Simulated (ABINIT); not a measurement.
The system is TiO.

```
CELL_PARAMETERS angstrom
3.00939 0.00000 0.00000
0.00000 3.00939 0.00000
0.00000 0.00000 3.68042
ATOMIC_POSITIONS crystal
Ti 0.00000 0.00000 0.00000
O 0.00000 0.00000 0.50000
```

The cell was built by a generator and needn't be a form met in nature.

```yaml
Program: ABINIT 10.8.3 (patched build)
Task: single point
Functional: PBE
Potentials_or_basis: JTH PAW PBE v2.0
Cutoff: 626 eV
k_mesh: 9 × 9 × 7
Occupations: fermi-dirac, width 0.05 eV
Spin: no spin polarisation
```

On this cell: pressure 0.4 GPa; largest force under 0.003 eV/Å; band gap on the k mesh none (metal or under the smearing width).

The same run follows on a disturbed copy (atoms moved at random, drawn with an rms of 0.05 Å):

```
Ti O
1.0
     3.00939    0.00000    0.00000
     0.00000    3.00939    0.00000
     0.00000    0.00000    3.68042
Ti O
1 1
Cartesian
  0.0324 -0.0172 -0.0344
  0.0000 0.0543 1.8335
```

**Question.** What does the disturbed cell give?

**Answer.** The energy (extrapolated to zero smearing) moves by -1.9 meV/atom; pressure 0.1 GPa; largest force 0.387 eV/Å; band gap on the k mesh none (metal or under the smearing width).

Forces on the atoms (eV/Å):
```
Ti   0.083 -0.180  0.332
O   -0.083  0.180 -0.332
```

Stress tensor (GPa, compression positive):
```
 0.21 -0.04  0.02
-0.04  0.19 -0.05
 0.02 -0.05 -0.03
```

The energy falls, though the first cell shows no forces: that form is unstable against this distortion, unless noise or another electronic state is at work.

Caveats: semilocal functionals often make such compounds metallic where correlation or magnetic order opens a gap, which also shifts bond lengths; the atomic spheres overlap.

Cost: of two timed runs behind this (PBE single point; inputs of 2 atoms), the shorter took 35 s of wall time and the longer 2.5 min, on one thread of Arm Neoverse V1. Launch command: `abinit run.abi > log 2>&1`. The hosts were shared with other jobs.
